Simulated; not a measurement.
# C (fcc type): a relaxation

The task is a relaxation on C (fcc type).

Method: DFT, PBEsol, PAW with the program's default frozen-core files, scalar-relativistic.

1 further run of the same task is left out (it didn't finish). Runs told in other sessions of the task aren't counted.

### Step 1. The starting structure

Symmetry: Fm-3m, No. 225, cubic system. Conventional cell: a = 2.962 Å, b = 2.962 Å, c = 2.962 Å, α = 90.00°, β = 90.00°, γ = 90.00°. C (site symmetry m-3m) is surrounded by 12 C at 2.09 Å.

Coordinates:

```
CELL_PARAMETERS angstrom
0.00000 1.48125 1.48125
1.48125 0.00000 1.48125
1.48125 1.48125 0.00000
ATOMIC_POSITIONS crystal
C 0.00000 0.00000 0.00000
```

### Step 2. The run

Contents of input.yaml:

```yaml
crystal:
  lattice:
    - [0.0, 1.4812480342, 1.4812480342]
    - [1.4812480342, 0.0, 1.4812480342]
    - [1.4812480342, 1.4812480342, 0.0]
  atoms:
    - { symbol: C, position: [0.0, 0.0, 0.0] }
kpoints:
  mp_grid: { grid: [24, 24, 24] }
scf:
  occupations: { method: gaussian, width: 2.0 }
  max_iter: 75
hamiltonian:
  xc: pbesol
  pseudopotentials: { kind: paw }
output:
  forces: true
  stress: true
relax:
  f_tol: 0.005
  max_steps: 40
  cell: {}
```

Run with:

```sh
$ dft run input.yaml --threads 1 --pin off --max-ram 2048MiB --backend cpu --events-out ev --progress --plain --runs-dir out
```

**Question.** How will this run end, and is anything wrong with its input?

The program finished normally. That alone doesn't make the input a sound one.

In the input, scf.occupations.method is gaussian; scf.occupations.width is 2.0. The width is far wider than usual, so occupations near the Fermi level are blurred and the entropy term grows.

To check: set scf.occupations.method to fermi_dirac and scf.occupations.width to 0.08.

Of two timed runs behind this, the shorter needed 10 s of wall time and the longer 13 s, on one thread of Arm Neoverse V1. The hosts were shared with other jobs. The program was a development build.
